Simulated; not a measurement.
The elements of this relaxed trial crystal are hidden behind letters.

```
lattice vectors (Å)
   4.5530    0.0000    0.0000
   0.0000    4.5530    0.0000
   0.0000    0.0000    4.5530
fractional positions
X 0.8393 0.8393 0.8393
X 0.6607 0.1607 0.3393
X 0.3393 0.6607 0.1607
X 0.1607 0.3393 0.6607
X 0.3393 0.8393 0.6607
X 0.6607 0.3393 0.8393
X 0.8393 0.6607 0.3393
X 0.1607 0.1607 0.1607
Z 0.6532 0.6532 0.6532
Z 0.3468 0.3468 0.3468
Z 0.1532 0.6532 0.8468
Z 0.8468 0.1532 0.6532
Z 0.6532 0.8468 0.1532
Z 0.8468 0.3468 0.1532
Z 0.1532 0.8468 0.3468
Z 0.3468 0.1532 0.8468
```

Level of theory: DFT PBE, scalar-relativistic, plane waves, PAW. Cutoff 420 eV, Γ-centred 6×6×6 mesh (16-atom cell), Gaussian smearing of 0.02 eV, no spin polarisation.

- Space group: Pa-3 (No. 205)
- Conventional cell: a = 4.553 Å
- Volume per atom: 5.90 Å³
- Density: 3.49 g/cm³
- Formation energy: −0.558 eV/atom
- Gap on the 6×6×6 mesh of the 16-atom cell: 4.00 eV

Energies are uncorrected and count from the elements' standard states at the same level.

Problem. X is a p-block element of period 2 and Z is a p-block element of period 2. Which elements are they?

Solution. X = B, Z = N, so the formula is BN. Density times volume gives a mean mass of 3.49 × 5.90/1.6605 = 12.4 u per atom, and this set has 12.4 u. Around B lie 1 N at 1.47 Å and 3 N at 1.66 Å; N has 1 B at 1.47 Å and 3 B at 1.66 Å. Swapping B and N gives the same structure, so either order is right.

Kohn–Sham gaps at this level usually fall short of measured ones. A later test with randomly moved atoms came back to the same energy, though modes that don't fit the test's cell weren't probed.

Wall-clock times with 16 atoms in the input, where recorded: PBE single point, 3.3 s; PBE cell relaxation (2 runs), 6.2 to 18 s each. They ran on one thread of Intel Xeon Platinum 8559C (Emerald Rapids). Launch command: `dft run input.yaml --threads 1 --pin off --max-ram 2048MiB --backend cpu --events-out ev --progress --plain --runs-dir out`. The times give a sense of scale, and aren't a controlled comparison. The hosts were shared with other jobs. The program was a development build.
